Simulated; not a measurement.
Level of theory: DFT PBE, scalar-relativistic, plane waves, PAW. All cells share a 420 eV cutoff and Γ-centred k meshes spaced about 0.3 Å⁻¹ or finer (0.25 for metals, 2π included). No spin polarisation.

These are static total energies at zero pressure.

Compare these two cells of GePt, each relaxed at this level.

A.

```cif
data_structure
_symmetry_space_group_name_H-M 'Fm-3m'
_symmetry_Int_Tables_number 225
_cell_length_a 5.2122
_cell_length_b 5.2122
_cell_length_c 5.2122
_cell_angle_alpha 90.000
_cell_angle_beta 90.000
_cell_angle_gamma 90.000
_cell_volume 141.60
loop_
_atom_site_label
_atom_site_type_symbol
_atom_site_symmetry_multiplicity
_atom_site_Wyckoff_symbol
_atom_site_fract_x
_atom_site_fract_y
_atom_site_fract_z
_atom_site_occupancy
Ge1 Ge 4 a 0.00000 0.00000 0.00000 1
Pt1 Pt 4 b 0.50000 0.00000 0.00000 1
```

B.

```cif
data_structure
_symmetry_space_group_name_H-M 'P2_13'
_symmetry_Int_Tables_number 198
_cell_length_a 5.1229
_cell_length_b 5.1229
_cell_length_c 5.1229
_cell_angle_alpha 90.000
_cell_angle_beta 90.000
_cell_angle_gamma 90.000
_cell_volume 134.45
loop_
_atom_site_label
_atom_site_type_symbol
_atom_site_symmetry_multiplicity
_atom_site_Wyckoff_symbol
_atom_site_fract_x
_atom_site_fract_y
_atom_site_fract_z
_atom_site_occupancy
Ge1 Ge 4 a 0.81516 0.81516 0.81516 1
Pt1 Pt 4 a 0.19384 0.19384 0.19384 1
```

Question: Which form is favoured at zero pressure, and by what margin per atom?

Answer: B is lower, by 98 meV/atom. A has the rock salt type, space group Fm-3m (No. 225), 17.7 Å³/atom and no gap on its mesh; B has space group P2_13 (No. 198), 16.8 Å³/atom and no gap. The denser one is the lower, and pressure would at first widen the difference. In A, Ge is surrounded by 6 Pt at 2.61 Å; around Pt lie 6 Ge at 2.61 Å. In B, around Ge lie 6 Pt at 2.59–2.68 Å, 6 Ge at 3.25 Å and 1 Pt at 3.36 Å; Pt has 6 Ge at 2.59–2.68 Å, 6 Pt at 3.29 Å and 1 Ge at 3.36 Å. Both come from trial cells of a structure search, whose lowest cell (MnP type, Pnma, 16.9 Å³/atom) lies 167 meV/atom below the lower of the two. The part of the Crystallography Open Database at hand lists GePt in space group No. 62, which no cell shown has.

Spin–orbit coupling, which can matter for Pt, is left out. Cells relaxed within their symmetry can be saddle points. Some candidate types were left out of the draw beforehand, so a known form may be missing.

Timing: 3 of the runs behind this (PBE cell relaxation; inputs of 2 to 8 atoms) needed 4.6 to 74 s of wall time each, on one thread of AMD EPYC 9R45 (Zen 5). Launch command: `dft run input.yaml --threads 1 --pin off --max-ram 2560MiB --backend cpu --events-out ev --progress --plain --runs-dir out`. The hosts were shared with other jobs. The program was a development build.
